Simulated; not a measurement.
Crystal: MoSe2.

```
CELL_PARAMETERS angstrom
1.93209 1.11549 5.84144
-1.93209 1.11549 5.84144
0.00000 -2.23099 5.84144
ATOMIC_POSITIONS crystal
Mo 0.00000 0.00000 0.00000
Se 0.25200 0.25200 0.25200
Se 0.74800 0.74800 0.74800
```

The cell was built by a generator and needn't be a form met in nature.

Alike in all runs: program unnamed; functional PBEsol; potentials or basis built-in PAW; cutoff 420 eV (not typed: the program's choice for these potentials); k mesh 6 × 6 × 6; occupations gaussian, width 0.05 eV; hubbard terms Mo d U = 3 eV.

Starts and where they ended:

| start | free energy over the lowest (meV/atom) | net moment (μB) | site or absolute moments (μB) | gap |
| --- | --- | --- | --- | --- |
| collinear spin, random start of up to 0.56 μB | 0.0 | 2.14 | Mo +2.13; Se -0.24 | none (metal or under the smearing width) |
| collinear spin, ferromagnetic start of up to 1 μB | 0.0 | 2.14 | Mo +2.13; Se -0.24 | none (metal or under the smearing width) |
| no spin polarisation | 397.0 | - | - | none (metal or under the smearing width) |

Allowing spin polarisation gains 397 meV/atom. A still lower state may exist.

Caveats: the magnetic or orbital state may not be the lowest (some runs); U without spin polarisation on a metal has little footing (some runs).

Run times: 3 timed runs behind this (PBEsol+U single point; inputs of 3 atoms) needed 4.8 to 10 s of wall time each, on 2 threads of Arm Neoverse V1. Launch command: `dft run input.yaml --threads 2 --pin off --max-ram 5632MiB --backend cpu --events-out ev --progress --plain --runs-dir out`. The hosts were shared, and the program was a development build.
